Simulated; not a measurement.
Input

```yaml
crystal:
  lattice:
    - [0.0, 1.7478867891, 1.7478867891]
    - [1.7478867891, 0.0, 1.7478867891]
    - [1.7478867891, 1.7478867891, 0.0]
  atoms:
    - { symbol: Ni, position: [0.0, 0.0, 0.0], spin: 0.685 }
hamiltonian:
  xc: revpbe
  pseudopotentials:
    kind: paw
    paw:
      Ni: "pseudopotentials/Ni.paw"
basis:
  ecutwfc: 420
  fft_grid_basis: typed
kpoints:
  mp_grid: { grid: [25, 25, 25], shift: [0, 0, 0] }
magnetization:
  spin_polarized: true
scf:
  occupations: { method: fermi_dirac, width: 0.05 }
output:
  stress: true
```

Terminal output

```
Engine: dft, x86_64-unknown-linux-gnu
Pseudopotentials: kind: paw
Pseudopotential: Ni, paw, valence charge 18, recommended cutoff 420 eV (normal) 
Functional definition: revPBE
  parameter kappa = 1.245
  parameter beta = 0.06672455060314922
  exchange = pbe_x(kappa = kappa, mu = beta*pi^2/3)
  correlation = pbe_c(beta = beta)
Crystal: 1 atoms, lattice volume = 10.680 Å³
Basis set: ecut = 420 eV, 181 PW (Γ)
Bands: 14, of which v1, the nominal top of the filled ones, is band 9 counted from 1 (8 counted from 0)
Symmetry: 48 space group operations
Space group: Fm-3m (ITA 225), of the structure as read, at distance tolerance 2.2e-5 Å
Magnetic group: BNS 225.116 (UNI 1618), of the structure as read, at distance tolerance 2.2e-5 Å
k-points: 455 of 15625
Non-local potential: Ni, projectors of the file, l = 0: 3, l = 1: 2, l = 2: 3, l = 3: 1
PAW form: soft (Blöchl's): semilocal exchange-correlation on the pseudo side does not see the compensation charge
PAW frozen core: Ni, regenerated for the run's functional, and the local potential with it (the file was generated under x = pbe(κ = 0.804, μ = 0.2195149727645171), c = pbe(β = 0.06672455060314922))
PAW one-centre angular grid: Ni, 590 points (default); XC on 64 Gauss nodes
Initial density: superposition of atomic densities (chi_scale 0.1, normalization cell)
Starting moments: Σ|m| = 0.685 μB on 1 of 1 site
Initial wavefunctions: pseudopotential atomic-orbital guess
Functional: x = revpbe(κ = 1.245, μ = 0.2195149727645171), c = pbe(β = 0.06672455060314922)
SCF iter   1: F=—  HF=-5842.538998 eV  |F-HF|=—  |Δ(HF+E_count)|=         —  Δρ=9.52e-2 (↑1.21e-2 ↓9.52e-2)  dr2=6.53e-1  dr2_m=2.05e-1  M=0.827 μB ∫|m|=0.887 μB  β_m=0.30  ethr=3.10e-3  ⟨swp⟩=5.7  Hψ=67565  notcnv=0
Mixer restart at iter 1: flushing history
SCF iter   2: F=—  HF=-5842.415088 eV  |F-HF|=—  |Δ(HF+E_count)|=   1.24e-1  Δρ=5.63e-2 (↑5.63e-2 ↓2.14e-2)  dr2=2.77e-1  dr2_m=3.78e-2  M=0.738 μB ∫|m|=0.803 μB  β_m=0.26  ethr=3.10e-3  ⟨swp⟩=2.5  Hψ=26498  notcnv=0  defer=320
SCF iter   3: F=—  HF=-5842.645567 eV  |F-HF|=—  |Δ(HF+E_count)|=   2.30e-1  Δρ=2.83e-2 (↑2.83e-2 ↓1.25e-2)  dr2=2.18e-2  dr2_m=3.16e-2  M=0.745 μB ∫|m|=0.814 μB  β_m=0.57  ethr=1.54e-3  ⟨swp⟩=2.5  Hψ=21662  notcnv=0  defer=320
SCF iter   4: F=—  HF=-5843.223446 eV  |F-HF|=—  |Δ(HF+E_count)|=   5.78e-1  Δρ=2.35e-2 (↑9.27e-3 ↓2.35e-2)  dr2=6.39e-2  dr2_m=6.49e-3  M=0.657 μB ∫|m|=0.745 μB  β_m=0.79  ethr=1.21e-4  ⟨swp⟩=2.5  Hψ=26533  notcnv=0  defer=324
SCF iter   5: F=—  HF=-5843.279193 eV  |F-HF|=—  |Δ(HF+E_count)|=   5.57e-2  Δρ=1.49e-2 (↑9.55e-3 ↓1.49e-2)  dr2=3.66e-2  dr2_m=9.20e-4  M=0.640 μB ∫|m|=0.731 μB  β_m=0.86  ethr=1.21e-4  ⟨swp⟩=2.2  Hψ=22506  notcnv=0  defer=387
SCF iter   6: F=—  HF=-5843.291127 eV  |F-HF|=—  |Δ(HF+E_count)|=   1.19e-2  Δρ=1.86e-3 (↑1.86e-3 ↓3.36e-4)  dr2=1.93e-4  dr2_m=9.72e-5  M=0.631 μB ∫|m|=0.725 μB  β_m=0.93  ethr=1.21e-4  ⟨swp⟩=2.1  Hψ=21513  notcnv=0  defer=391
SCF iter   7: F=—  HF=-5843.291091 eV  |F-HF|=—  |Δ(HF+E_count)|=   3.55e-5  Δρ=5.98e-4 (↑5.98e-4 ↓3.06e-4)  dr2=5.17e-5  dr2_m=2.30e-6  M=0.632 μB ∫|m|=0.726 μB  β_m=0.96  ethr=1.07e-6  ⟨swp⟩=1.3  Hψ=17040  notcnv=0  defer=391
SCF iter   8: F=—  HF=-5843.291085 eV  |F-HF|=—  |Δ(HF+E_count)|=   6.21e-6  Δρ=9.14e-5 (↑3.39e-5 ↓9.14e-5)  dr2=9.84e-7  dr2_m=9.17e-8  M=0.632 μB ∫|m|=0.726 μB  β_m=0.95  ethr=2.87e-7  ⟨swp⟩=2.6  Hψ=17966  notcnv=0  defer=391
SCF iter   9: F=—  HF=-5843.291085 eV  |F-HF|=—  |Δ(HF+E_count)|=   3.23e-8  Δρ=2.81e-5 (↑9.27e-6 ↓2.81e-5)  dr2=8.39e-8  dr2_m=9.62e-9  M=0.632 μB ∫|m|=0.727 μB  β_m=0.97  ethr=5.47e-9  ⟨swp⟩=2.0  Hψ=18159  notcnv=0  defer=391
SCF iter  10: F=-5843.291085 eV  HF=-5843.291085 eV  |F-HF|=3.93e-10  |Δ(HF+E_count)|=   5.80e-9  Δρ=2.37e-6 (↑5.33e-7 ↓2.37e-6)  dr2=5.11e-10  dr2_m=9.33e-11  M=0.632 μB ∫|m|=0.727 μB  ethr=4.66e-10  ⟨swp⟩=2.5  Hψ=40622  notcnv=0
SCF 1 converged in 10 iterations: F = -5843.291085 eV  dr2 = 5.11e-10
SCF converged after 10 iterations
Magnetization: 0.6319 μB (9.3160 up, 8.6840 down)
Absolute magnetization: 0.7273 μB (∫|ρ↑−ρ↓|, with the PAW one-centre terms)
Spin contamination: 0.0073 ħ² per cell (⟨S²⟩ above its minimum at these occupations)
Per-site moments (μB) at R_I (Å): [(0.6721679401465126, 1.0196526460881676)]
Free energy (F): -5843.291085 eV
Harris-Foulkes:  -5843.291085 eV  (|F-HF|=3.93e-10)
Internal energy: -5843.277537 eV  (E = F + TS)
E sigma→0 (E₀):  -5843.284311 eV
Entropy (-TS):   -0.013548 eV (-13.548 meV/atom)
Fermi energy:    18.722079 eV
--- Per-component energies (eV) ---
  E_band       = -276.069364
  E_kinetic    = 282.287375
  E_local      = -3406.564607  (includes V_loc(G=0)·N_el)
  E_nonlocal   = 635.239958
  E_hartree    = 1423.474161
  E_xc         = -84.992097
  E_vxc        = -109.526236  (∫ρ·V_xc dr)
  E_paw        = -1633.196050  (= ΣΔE_a)
  E_vpaw       = -524.456436  (= ΣTr[D̂ρ^β])
  E_aug_tail   = 0.000532  (compensation charges beyond the density's cutoff)
  E_ewald      = -3059.495327
  E_core_change = -0.031482  (= ΣΔE_core)
  E_smearing   = -0.013548  (= −TS)
  E_closure    = -0.000000  (closes the sum)
  Σ components = -5843.291085   (vs F -5843.291085, Δ=0.00e0)
--- Stress (GPa, compression-positive) ---
        8.209594      -0.000000      -0.000000
        0.000000       8.209594      -0.000000
       -0.000000       0.000000       8.209594
  P = ⅓ Tr σ = 8.2096 GPa (82.096 kbar)
```

Cost: the revPBE equation of state behind this took 17 s (wall time) on one thread (processor not recorded). The program was a development build.
